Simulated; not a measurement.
## LaAg: input and output

The input, for the program (plane waves, PAW):

```yaml
crystal:
  lattice:
    - [3.79984154, -0.04061225, -0.00043915]
    - [-0.04061225, 3.86132223, -0.01928849]
    - [-0.00043915, -0.01928849, 3.92930544]
  atoms:
    - { symbol: Ag, position: [0.994892, 0.006127, 0.992883] }
    - { symbol: La, position: [0.49799, 0.494112, 0.495946] }
kpoints:
  mp_grid: { grid: [5, 5, 5], shift: [0.0, 0.0, 0.5] }
magnetization:
  spin_polarized: false
scf:
  occupations: { method: fermi_dirac }
  lower_state_search: "off"
  max_iter: 200
hamiltonian:
  pseudopotentials: { kind: paw }
  xc: lda
basis:
  ecutwfc: 420
  fft_grid_basis: typed
output:
  forces: true
  stress: true
  eigenvalues: true
  bader: true
  populations: true
  elf: true
  write_potential: true
  volumetric_format: npy
  dos:
    e_range: [-12, 8]
    de: 0.05
    projected: { site_lists: { Ag: [Ag], La: [La] } }
checkpoint:
  read: saved_state
```

Command:

```sh
dft run input.yaml --threads 1 --pin off --max-ram 2560MiB --backend cpu --events-out ev --progress --plain --runs-dir out
```

The run starts from an earlier solution of this cell. 

Excerpt of what it printed:

```
SCF iter   1: F=—  Δρ=5.42e-4  dr2=1.49e-4
SCF iter   2: F=—  Δρ=3.16e-4  dr2=5.95e-5
SCF iter   3: F=—  Δρ=9.22e-5  dr2=6.12e-6
SCF iter   4: F=—  Δρ=3.63e-5  dr2=3.48e-7
SCF iter   5: F=-13534.6187 eV  Δρ=4.89e-6  dr2=1.41e-8
Free energy (F): -13534.6187 eV
Harris-Foulkes:  -13534.6187 eV  (|F-HF|=3.41e-9)
Internal energy: -13534.5405 eV  (E = F + TS)
E sigma→0 (E₀):  -13534.5796 eV
Entropy (-TS):   -0.0782 eV (-39.098 meV/atom)
Fermi energy:    11.9286 eV
--- Per-component energies (eV) ---
  E_band       = -379.0970
  E_kinetic    = 717.1479
  E_local      = -3438.8185  (includes V_loc(G=0)·N_el)
  E_nonlocal   = 184.4427
  E_hartree    = 1509.1129
  E_xc         = -320.8163
  E_vxc        = -380.4085  (∫ρ·V_xc dr)
  E_paw        = -9013.5201  (= ΣΔE_a)
  E_vpaw       = -479.6907  (= ΣTr[D̂ρ^β])
  E_aug_tail   = 0.0003  (compensation charges beyond the density's cutoff)
  E_ewald      = -3173.1368
  E_core_change = 1.0475  (= ΣΔE_core)
  E_smearing   = -0.0782  (= −TS)
--- Stress (GPa, compression-positive) ---
       -5.8614       0.3513       0.0161
        0.3513      -6.2842       0.1326
        0.0161       0.1326      -6.1214
  P = ⅓ Tr σ = -6.0890 GPa (-60.890 kbar)
--- Löwdin populations: 2 sites ---
  site symbol       q [e]
     0     Ag     18.6881
     1     La     11.1808
  spilling = 0.0044 (of n_electrons = 30.0000)
--- Bader charges: 2 sites ---
  site symbol  charge [e]  shift [e]
     0     Ag     -1.1912     0.0000
     1     La      1.1912     0.0000
```

Origin: a known structure type with other elements, at an estimated volume, so it need not be a known compound. Caveats: the k mesh is coarse if the cell is a metal; f levels without a U or exact exchange are poorly placed.

It took 11 s on 1 thread of AMD EPYC 9R45 (Zen 5), on a shared host, peak memory 0.44 GiB, starting from a saved density.
